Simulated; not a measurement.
input.yaml

```yaml
crystal:
  lattice:
    - [-3.0060039379, 2.5995474695, 1.3149982904]
    - [2.5995474695, -3.0060039379, 1.3149982904]
    - [2.2543794493, 2.2543794493, -2.0594240566]
  atoms:
    - { symbol: Ru, position: [0.9811509321, 0.0188490679, 0.0] }
    - { symbol: Ru, position: [0.7688490679, 0.2311509321, 0.5] }
hamiltonian:
  xc: pbesol
  pseudopotentials:
    kind: paw
    paw:
      Ru: "pseudopotentials/Ru.paw"
basis:
  ecutwfc: 420
  fft_grid_basis: typed
kpoints:
  mp_grid: { grid: [28, 28, 19], shift: [0, 0, 0] }
magnetization:
  spin_polarized: false
scf:
  occupations: { method: fermi_dirac, width: 0.1 }
```

and its output:

```
Warning: the record states the generating functional pbe (its physics header spells it `PBE`), which answers neither for hamiltonian.xc's functional nor for the pbesol family's — results may be inconsistent (PPs are generated against a specific XC)
Engine: dft, x86_64-unknown-linux-gnu
Pseudopotentials: kind: paw
Pseudopotential: Ru, paw, valence charge 16, recommended cutoff 420 eV (normal) 
Functional definition: PBEsol
  exchange = pbesol_x
  correlation = pbesol_c
Crystal: 2 atoms, lattice volume = 28.543 Å³
Basis set: ecut = 420 eV, 561 PW (Γ)
Bands: 20, of which v1, the nominal top of the filled ones, is band 16 counted from 1 (15 counted from 0)
Symmetry: 4 space group operations
Space group: C2/c (ITA 15), of the structure as read, at distance tolerance 3.1e-5 Å
k-points: 3865 of 14896
Non-local potential: Ru, projectors of the file, l = 0: 3, l = 1: 2, l = 2: 2, l = 3: 1
PAW form: soft (Blöchl's): semilocal exchange-correlation on the pseudo side does not see the compensation charge
PAW frozen core: Ru, regenerated for the run's functional, and the local potential with it (the file was generated under x = pbe(κ = 0.804, μ = 0.2195149727645171), c = pbe(β = 0.06672455060314922))
PAW one-centre angular grid: Ru, 590 points (default); XC on 64 Gauss nodes
Initial density: superposition of atomic densities (neutral atoms: chi_scale 0, normalization atom), corrected by the library's trained network
Initial wavefunctions: pseudopotential atomic-orbital guess
Functional: x = pbesol(κ = 0.804, μ = 0.12345679012345678), c = pbesol(β = 0.046)
SCF iter   1: F=—  HF=-11632.327862 eV  |F-HF|=—  |Δ(HF+E_count)|=         —  Δρ=1.29e-2  dr2=2.70e-2  ethr=1.77e-3  ⟨swp⟩=5.0  Hψ=305666  notcnv=0
SCF iter   2: F=—  HF=-11632.322874 eV  |F-HF|=—  |Δ(HF+E_count)|=   4.99e-3  Δρ=6.60e-3  dr2=6.81e-3  ethr=8.44e-5  ⟨swp⟩=2.6  Hψ=152585  notcnv=0
SCF iter   3: F=—  HF=-11632.321498 eV  |F-HF|=—  |Δ(HF+E_count)|=   1.38e-3  Δρ=8.61e-4  dr2=3.45e-4  ethr=2.13e-5  ⟨swp⟩=2.0  Hψ=109429  notcnv=0
SCF iter   4: F=—  HF=-11632.321464 eV  |F-HF|=—  |Δ(HF+E_count)|=   3.40e-5  Δρ=4.83e-4  dr2=1.46e-4  ethr=1.08e-6  ⟨swp⟩=2.6  Hψ=147711  notcnv=0
SCF iter   5: F=—  HF=-11632.321430 eV  |F-HF|=—  |Δ(HF+E_count)|=   3.38e-5  Δρ=1.41e-4  dr2=1.05e-5  ethr=4.57e-7  ⟨swp⟩=2.0  Hψ=106733  notcnv=0
SCF iter   6: F=—  HF=-11632.321428 eV  |F-HF|=—  |Δ(HF+E_count)|=   2.41e-6  Δρ=2.47e-5  dr2=2.97e-7  ethr=3.30e-8  ⟨swp⟩=2.0  Hψ=110064  notcnv=0
SCF iter   7: F=-11632.321427 eV  HF=-11632.321427 eV  |F-HF|=1.24e-9  |Δ(HF+E_count)|=   7.37e-8  Δρ=2.28e-6  dr2=1.61e-9  ethr=3.13e-10  ⟨swp⟩=3.0  Hψ=185017  notcnv=0
SCF 1 converged in 7 iterations: F = -11632.321427 eV  dr2 = 1.61e-9
SCF converged after 7 iterations
Free energy (F): -11632.321427 eV
Harris-Foulkes:  -11632.321427 eV  (|F-HF|=1.24e-9)
Internal energy: -11632.270336 eV  (E = F + TS)
E sigma→0 (E₀):  -11632.295882 eV
Entropy (-TS):   -0.051092 eV (-25.546 meV/atom)
Fermi energy:    21.993205 eV
--- Per-component energies (eV) ---
  E_band       = -152.724569
  E_kinetic    = 1029.699764
  E_local      = -2767.316621  (includes V_loc(G=0)·N_el)
  E_nonlocal   = 690.539400
  E_hartree    = 908.591362
  E_xc         = -378.879203
  E_vxc        = -477.274396  (∫ρ·V_xc dr)
  E_paw        = -6799.329424  (= ΣΔE_a)
  E_vpaw       = -445.554924  (= ΣTr[D̂ρ^β])
  E_aug_tail   = -0.000397  (compensation charges beyond the density's cutoff)
  E_ewald      = -4316.081809
  E_core_change = 0.506592  (= ΣΔE_core)
  E_smearing   = -0.051092  (= −TS)
  E_closure    = 0.000000  (closes the sum)
  Σ components = -11632.321427   (vs F -11632.321427, Δ=0.00e0)
```

The run behind this (2 atoms in its input) needed 26 s of wall time on 2 threads of Intel Xeon 6975P-C (Granite Rapids). The host was shared, and the program was a development build.
